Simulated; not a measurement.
PbO-type GdP

The computed numbers are results of PBE, scalar-relativistic (collinear spin) in a plane-wave PAW code at 420 eV, Γ-centred 8×8×10 mesh, 0.05 eV Gaussian smearing. The datasets are the program's generated set soft_2.

```
Gd P
1.0
     5.03327    0.00000    0.00000
     0.00000    5.03327    0.00000
     0.00000    0.00000    3.49125
Gd P
2 2
Cartesian
  2.5166 0.0000 1.2686
  0.0000 2.5166 2.2227
  0.0000 0.0000 0.0000
  2.5166 2.5166 0.0000
```

This is a trial structure: such lanthanide and actinide compounds mostly take the rock-salt structure.

The geometry is fixed. Moments are started on Gd in several ways. Signs follow the order of those atoms. q is the propagation vector of an order in a doubled cell, in units of this cell's reciprocal vectors; doubled cells take an equivalent mesh or are counted from a ferromagnetic run in the same cell, unless said otherwise. Energies count from the first row, the state in which the cell was relaxed.

The starts:
- ferromagnetic
- no spin polarisation
- antiferromagnetic in the cell, signs +-
- antiparallel, q = (0, 0, 1/2), signs ++--
- antiparallel, q = (0, 1/2, 0), signs ++--
- antiparallel, q = (0, 1/2, 1/2), signs ++--

(1) Which start ends lowest?

Answer:

(1) Lowest: ferromagnetic.

```tsv
start	largest typed moment (μB)	ΔE (meV/atom)	gap on the mesh (eV)	P (GPa)	final spin moments (μB)
ferromagnetic	7.61	0.0	metal	0.0	Gd 6.91; P -0.06
no spin polarisation	0.00	3698.6	metal	-2.8	none
antiferromagnetic in the cell, signs +-	7.00	2.4	metal	0.1	Gd 6.87, -6.87
antiparallel, q = (0, 0, 1/2), signs ++--	7.00	2.3	metal	0.1	Gd 6.88, -6.88
antiparallel, q = (0, 1/2, 0), signs ++--	7.00	1.8	metal	0.1	Gd 6.89, -6.89
antiparallel, q = (0, 1/2, 1/2), signs ++--	7.00	6.2	metal	0.1	Gd 6.87, -6.87
```

The next distinct energy lies only 1.8 meV/atom above the lowest at one geometry; relaxing each state, or a finer mesh, could change the order.

The program noted a lower state or an instability beside: antiparallel, q = (0, 0, 1/2), signs ++--; antiparallel, q = (0, 1/2, 1/2), signs ++--. The lower rows of the table may be what it saw.

The atoms aren't at rest in: no spin polarisation (forces up to 0.21 eV/Å), so relaxing would lower that row.

The row without spin polarisation prices the pairing of the open shell's electrons, not a magnetic ordering energy.

Only orders that fit these small cells were tried, so the real crystal's order may be another.

Hund's first rule gives Gd³⁺ with 7 f electrons 7 unpaired spins, a spin moment of 7 μB; the run has 6.91 μB on Gd (atomic spheres) and 7.17 f electrons on orthogonalised orbitals. The moment is close to the ion's, so in this run the shell is localised and nearly fully polarised.

Exchange splits the half-filled 4f shell away from the Fermi level; the metal comes from a small overlap of other bands, which can be the functional's gap error. Scalar-relativistic only: spin–orbit splittings of the heavy atoms' levels are missing. Site moments are of spin, integrated over atomic spheres.

The state of the open shells isn't shown to be the lowest.

Time and hardware: 8 of the runs behind this (inputs of 4 to 8 atoms) needed 26 s to 2.7 min of wall time each (median 88 s), on 2 threads of Arm Neoverse V2. For example: PBE single point (6 runs, 4 to 8 atoms), 26 s to 2.7 min each; PBE cell relaxation (4 atoms), 1.7 min. Launch command: `dft run input.yaml --threads 2 --pin off --max-ram 2662MiB --backend cpu --events-out ev --progress --plain --runs-dir out`. This isn't a like-for-like benchmark. The hosts were shared, so the times are rough. The program was a development build.
